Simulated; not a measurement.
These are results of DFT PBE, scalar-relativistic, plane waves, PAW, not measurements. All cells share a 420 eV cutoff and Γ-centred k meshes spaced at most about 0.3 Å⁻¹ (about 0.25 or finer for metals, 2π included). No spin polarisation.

These are static total energies at zero pressure.

Compare these two cells of TaTi₄, each relaxed at this level.

A.

```xyz
5
Lattice="0.0000 2.3117 11.5744 1.6309 0.0000 11.5744 1.6309 2.3117 0.0000" Properties=species:S:1:pos:R:3 pbc="T T T"
Ti    1.6309    2.3117    4.6510
Ti    1.6309    2.3117   13.8856
Ti    1.6309    2.3117    9.2632
Ti    1.6309    2.3117   18.4978
Ta    0.0000    0.0000    0.0000
```

B.

```xyz
5
Lattice="-1.6357 1.6357 8.1514 1.6357 -1.6357 8.1514 1.6357 1.6357 -8.1514" Properties=species:S:1:pos:R:3 pbc="T T T"
Ti    0.0000    0.0000    9.7302
Ti    0.0000    0.0000    6.5727
Ti    0.0000    0.0000    3.2527
Ti    0.0000    0.0000   13.0502
Ta    0.0000    0.0000    0.0000
```

Question: Which would you expect to be lower, and how large is the difference?

Answer: A is lower, by 11 meV/atom. A has Ti and Ta ordered on bcc sites, space group Fmmm (No. 69), 17.5 Å³/atom and no gap on its mesh; B has Ti and Ta ordered on bcc sites, space group I4/mmm (No. 139), 17.4 Å³/atom and no gap. Counting all near atoms (those within 1.25 times the shortest distance at each site; a plus sign parts nearer from farther groups), A and B both have Ta 8+6, Ti 8+6. Even the lower one lies +0.09 eV/atom against the reference forms of the elements (uncorrected), so neither is stable at this level. Both come from invented guesses. The lowest form computed isn't among them: it has Ti and Ta ordered on hcp sites, space group P6_3/mmc (No. 194), 17.6 Å³/atom and lies 31 meV/atom below the best shown.

For metals, differences of a few meV/atom aren't resolved. Spin–orbit coupling, which can matter for Ta, is left out. Cells relaxed within their symmetry can be saddle points. Some candidate types were left out of the draw beforehand, so a known form may be missing.
